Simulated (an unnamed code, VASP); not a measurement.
One calculation of SiS2, two programs

File INCAR:

```
ALGO = Fast
EDIFF = 1E-6
ENCUT = 520
GGA = PE
ISIF = 2
ISMEAR = 0
LASPH = T
LCHARG = F
LREAL = F
LWAVE = F
NBANDS = 15
NELM = 80
PREC = Accurate
SIGMA = 0.01
```

The input KPOINTS:

```
k-points
0
Gamma
  12 12 4
```

Contents of POSCAR:

```
SiS2
1.0
    3.2811377179      0.0000000000      0.0000000000
   -1.6405688589      2.8415486170      0.0000000000
    0.0000000000      0.0000000000      5.8925371355
Si S
1 2
Direct
    0.0000000000      0.0000000000      0.0000000000
    0.3333333333      0.6666666667      0.2228893843
    0.6666666667      0.3333333333      0.7771106157
```

Input for the unnamed code:

```yaml
crystal:
  lattice:
    - [3.2811377179, 0.0, 0.0]
    - [-1.6405688589, 2.841548617, 0.0]
    - [0.0, 0.0, 5.8925371355]
  atoms:
    - { symbol: Si, position: [0.0, 0.0, 0.0] }
    - { symbol: S, position: [0.3333333333, 0.6666666667, 0.2228893843] }
    - { symbol: S, position: [0.6666666667, 0.3333333333, 0.7771106157] }
kpoints:
  mp_grid: { grid: [12, 12, 4] }
hamiltonian:
  xc: pbe
scf:
  occupations: { method: fixed }
output:
  optics: { e_range: [0, 13], de: 0.05, sigma: 0.1, scissors: 0.892 }
```

Alike in both runs: task single point; functional PBE; k mesh 12 × 12 × 4; no spin polarisation.

|  | VASP | unnamed code |
| --- | --- | --- |
| version | VASP 6.6.1 | unnamed code |
| potentials or method | VASP PAW PBE potentials, release 64 (Si, S) | plane waves, PAW |
| plane-wave cutoff (eV) | 520 | 420 |
| occupations | gaussian, width 0.01 eV | fixed |
| valence electrons in the cell | 16 | 16 |

```csv
,VASP,unnamed code,unnamed code less VASP
gap on the k mesh at the Fermi level (eV),1.39,1.40,+0.002
```

 PBE gaps usually lie below the measured ones, often by a third to a half. A k mesh can miss the band edges.

Cost of the runs:

|  | unnamed code | VASP |
| --- | --- | --- |
| wall time | 10 s | not given |
| run on | 4 threads | 1 core |
| processor | Arm Neoverse V1 | AMD EPYC 7R43 (Zen 3) |
| launch command | `dft run input.yaml --threads 4 --pin off --max-ram 3686MiB --backend cpu --events-out ev --progress --plain --runs-dir out` | `mpirun -np 1 vasp_std > vasp.out` |

Each run was timed once on a shared host, so it is rough. A run may also have computed things that aren't shown. The unnamed code was a development build.
